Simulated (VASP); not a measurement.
# BaZrO3 (Pm-3m) in VASP: a series of runs, part 2 of 2

VASP 6.6.1. The steps go on from the part before.

### Step 3. Relaxation of cell and atoms, PBEsol

This run uses another cell than the first one, of 14.95 Å³/atom, 1.023 times its volume.

Contents of INCAR:

```
  ALGO = Normal
  EDIFF = 1E-6
  EDIFFG = -0.002
  ENCUT = 600
  GGA = PS
  IBRION = 2
  ISIF = 3
  ISMEAR = 0
  LASPH = True
  LCHARG = False
  LREAL = False
  LWAVE = False
  NELM = 100
  NSW = 100
  PREC = Accurate
  SIGMA = 0.02
```

Contents of KPOINTS:

```
k-points
0
Gamma
  6 6 6
```

Contents of POSCAR:

```
BaZrO3
1.0
    4.2123871500      0.0000000000      0.0000000000
    0.0000000000      4.2123871500      0.0000000000
    0.0000000000      0.0000000000      4.2123871500
Ba Zr O
1 1 3
Direct
    0.0000000000      0.0000000000      0.0000000000
    0.5000000000      0.5000000000      0.5000000000
    0.5000000000      0.5000000000      0.0000000000
    0.5000000000      0.0000000000      0.5000000000
    0.0000000000      0.5000000000      0.5000000000
```

Potentials or basis: VASP PAW PBE potentials, release 64 (Ba_sv, Zr_sv, O).

The run is started by

```
$ cat potpaw_PBE.64/Ba_sv/POTCAR potpaw_PBE.64/Zr_sv/POTCAR potpaw_PBE.64/O/POTCAR > POTCAR
$ mpirun -np 1 vasp_std > vasp.out
```

OUTCAR:

```text
EDIFF = 1E-6
   EDIFFG = -0.002
   ENCUT = 600
   GGA = PS
   IBRION = 2
   ISIF = 3
   ISMEAR = 0
   LASPH = True
   LREAL = False
   NELM = 100
   NSW = 100
   PREC = Accurate

 ion  position               nearest neighbor table
   1  0.000  0.000  0.000-   3 2.98   4 2.98   5 2.98   4 2.98   5 2.98   3 2.98   5 2.98   5 2.98
                             3 2.98   4 2.98   4 2.98   3 2.98   2 3.65   2 3.65   2 3.65   2 3.65
   2  0.500  0.500  0.500-   3 2.11   4 2.11   5 2.11   3 2.11   4 2.11   5 2.11   1 3.65   1 3.65
                             1 3.65   1 3.65   1 3.65   1 3.65   1 3.65   1 3.65
   3  0.500  0.500  0.000-   2 2.11   2 2.11   1 2.98   1 2.98   1 2.98   1 2.98
   4  0.500  0.000  0.500-   2 2.11   2 2.11   1 2.98   1 2.98   1 2.98   1 2.98
   5  0.000  0.500  0.500-   2 2.11   2 2.11   1 2.98   1 2.98   1 2.98   1 2.98

  LATTYP: Found a simple cubic cell.
 ALAT       =     4.2123871500

  Lattice vectors:

 A1 = (   4.2123871500,   0.0000000000,   0.0000000000)
 A2 = (   0.0000000000,   4.2123871500,   0.0000000000)
 A3 = (   0.0000000000,   0.0000000000,   4.2123871500)

Analysis of symmetry for initial positions (statically):
=====================================================================
 Subroutine PRICEL returns:
 Original cell was already a primitive cell.

 Routine SETGRP: Setting up the symmetry group for a
[... 163 lines left out ...]
 number of electron      40.0000018 magnetization

 Free energy of the ion-electron system (eV)
  ---------------------------------------------------
  ext. energy  EPLUGINS =         0.00000000
  ---------------------------------------------------
  free energy    TOTEN  =       -43.62169336 eV

  energy without entropy =      -43.62169336  energy(sigma->0) =      -43.62169336

------------------------ aborting loop because EDIFF is reached ----------------------------------------

  FORCE on cell =-STRESS in cart. coord.  units (eV):
  Direction    XX          YY          ZZ          XY          YZ          ZX
  --------------------------------------------------------------------------------------
  -------------------------------------------------------------------------------------
  Total       -1.2076186     -1.2076186     -1.2076186      0.0000000      0.0000000      0.0000000
  in kB      -25.8854386    -25.8854386    -25.8854386      0.0000000      0.0000000      0.0000000
  external PRESSURE =     -25.8854386 kB  Pullay stress =       0.0000000 kB
[... 65 lines left out ...]
--------------------------------------- Ionic step        3  -------------------------------------------

 number of electron      40.0000009 magnetization

 Free energy of the ion-electron system (eV)
  ---------------------------------------------------
  ext. energy  EPLUGINS =         0.00000000
  ---------------------------------------------------
  free energy    TOTEN  =       -43.63170977 eV

  energy without entropy =      -43.63170977  energy(sigma->0) =      -43.63170977

 E-fermi :   3.7445     XC(G=0): -11.0287

 val. band max:        3.6430596749   @ k =   0.5000   0.5000   0.5000
 cond. band min:       6.7537880162   @ k =   0.0000   0.0000   0.0000
 fundamental gap:      3.1107283413
 Fermi energy:         3.7445287015

 k-point     1 :       0.0000    0.0000    0.0000
  band No.  band energies     occupation
      1     -43.2233      2.00000
      2     -21.5922      2.00000
      3     -21.4354      2.00000
      4     -21.4354      2.00000
      5     -21.4354      2.00000
      6     -12.6483      2.00000
[... 561 lines left out ...]
  FREE ENERGIE OF THE ION-ELECTRON SYSTEM (eV)
  ---------------------------------------------------
  free  energy   TOTEN  =       -43.6317097720 eV

  energy  without entropy=      -43.6317097720  energy(sigma->0) =      -43.63170977

 reached required accuracy - stopping structural energy minimisation
```

Wall time 59 s (1 thread of Intel Xeon 6975P-C (Granite Rapids), shared host); peak memory 0.24 GiB.

What came out:

* Free energy: -43.6317 eV
* Relaxed volume: 14.71 Å³/atom
* Relaxed cell: a = 4.189 Å, b = 4.189 Å, c = 4.189 Å, α = 90.00°, β = 90.00°, γ = 90.00°
* Space group after relaxing (to 0.05 Å): Pm-3m (No. 221)
* Energy gained by relaxing: 2.0 meV/atom
* Ionic steps: 3
* Pressure after relaxing: 0.0 GPa
* Band gap on the k mesh: 3.11 eV, indirect (least direct gap 3.33 eV)

Step by step:
| step | energy change (eV) | largest force (eV/Å) | pressure (GPa) | volume (Å³) |
| --- | --- | --- | --- | --- |
| 1 | 0.0000 | 0.0000 | -2.59 | 74.75 |
| 2 | 0.0032 | 0.0000 | 3.18 | 72.16 |
| 3 | -0.0100 | 0.0000 | -0.01 | 73.53 |

Final structure:
```cif
data_structure
_symmetry_space_group_name_H-M 'P 1'
_symmetry_Int_Tables_number 1
_cell_length_a 4.1893
_cell_length_b 4.1893
_cell_length_c 4.1893
_cell_angle_alpha 90.000
_cell_angle_beta 90.000
_cell_angle_gamma 90.000
_cell_volume 73.53
loop_
_atom_site_label
_atom_site_type_symbol
_atom_site_fract_x
_atom_site_fract_y
_atom_site_fract_z
_atom_site_occupancy
Ba1 Ba 0.00000 0.00000 0.00000 1
Zr1 Zr 0.50000 0.50000 0.50000 1
O1 O 0.50000 0.50000 0.00000 1
O2 O 0.50000 0.00000 0.50000 1
O3 O 0.00000 0.50000 0.50000 1
```

Levels at points of the mesh, in eV from the valence-band top:
```
           k point  band 17  band 18  band 19  band 20  band 21  band 22  band 23  band 24
(0.00, 0.00, 0.00)    -1.00    -0.22    -0.22    -0.22     3.11     3.11     3.11     4.55
(0.50, 0.00, 0.00)    -1.76    -1.72    -0.45    -0.45     3.57     5.70     5.70     6.37
(0.50, 0.50, 0.00)    -0.94    -0.94    -0.79    -0.08     5.66     5.66     6.43     6.46
(0.50, 0.50, 0.50)    -2.56     0.00     0.00     0.00     5.91     5.91     5.91     7.01
```

Caveat: the PAW data sets were made with another functional, which shifts forces and pressure a little; spin-orbit coupling is left out, which moves the levels of the heavy elements. A k mesh can miss the band edges.

### Step 4. Single point, PBEsol

This run uses another cell than the first one, of 14.95 Å³/atom, 1.023 times its volume.

Contents of INCAR:

```
SYSTEM = BaZrO3
  PREC = Accurate
  ENCUT = 520
  EDIFF = 1E-7
  ISMEAR = 0
  SIGMA = 0.1
  LREAL = .FALSE.
  LASPH = .TRUE.
  NELM = 100
  ALGO = Normal
  ISIF = 2
  LWAVE = .FALSE.
  LCHARG = .FALSE.
  GGA = PS
  NBANDS = 28
```

Contents of KPOINTS:

```
Automatic mesh
0
G
  4 4 4
  0 0 0
```

POSCAR is that of step 3.

The run is started by

```
$ cat potpaw_PBE.64/Ba_sv/POTCAR potpaw_PBE.64/Zr_sv/POTCAR potpaw_PBE.64/O/POTCAR > POTCAR
$ mpirun -np 1 vasp_std > vasp.out
```

It took 11 s on 1 thread of Intel Xeon 6975P-C (Granite Rapids), shared host; peak memory 0.18 GiB.

The run converged. Its results:

```yaml
Free_energy: -43.6052 eV
Pressure: -2.4 GPa
Band_gap_on_the_k_mesh: 3.07 eV, indirect (least direct gap 3.31 eV)
```

Levels at points of the mesh, in eV from the valence-band top:
```csv
k point,band 18,band 19,band 20,band 21,band 22,band 23
"(0.00, 0.00, 0.00)",-0.24,-0.24,-0.24,3.07,3.07,3.07
"(0.50, 0.00, 0.00)",-1.68,-0.47,-0.47,3.51,5.58,5.58
"(0.50, 0.50, 0.00)",-0.94,-0.83,-0.08,5.55,5.55,6.33
"(0.50, 0.50, 0.50)",0.00,0.00,0.00,5.84,5.84,5.84
```

Caveat: the PAW data sets were made with another functional, which shifts forces and pressure a little; spin-orbit coupling is left out, which moves the levels of the heavy elements. PBEsol gaps usually lie below the measured ones, often by a third to a half.

### Step 5. Overview

```tsv
task	cell	k mesh	cutoff (eV)	smearing	gap on the mesh (eV)	pressure (GPa)
single point	Pm-3m, 14.61 Å³/atom	6 × 6 × 6	520	gaussian 0.02 eV	3.12	1.2
relaxation of cell and atoms	relaxed	6 × 6 × 6	600	gaussian 0.02 eV	3.11	0.0
single point	Pm-3m, 14.95 Å³/atom	4 × 4 × 4	520	gaussian 0.1 eV	3.07	-2.4
```

Alike in all rows: level PBEsol; potentials or basis VASP PAW PBE potentials, release 64 (Ba_sv, Zr_sv, O); no spin polarisation.

Caveats: the PAW data sets were made with another functional, which shifts forces and pressure a little; spin-orbit coupling is left out, which moves the levels of the heavy elements.

Total energies depend on the potentials used, so only differences within one code and one set of settings carry meaning.
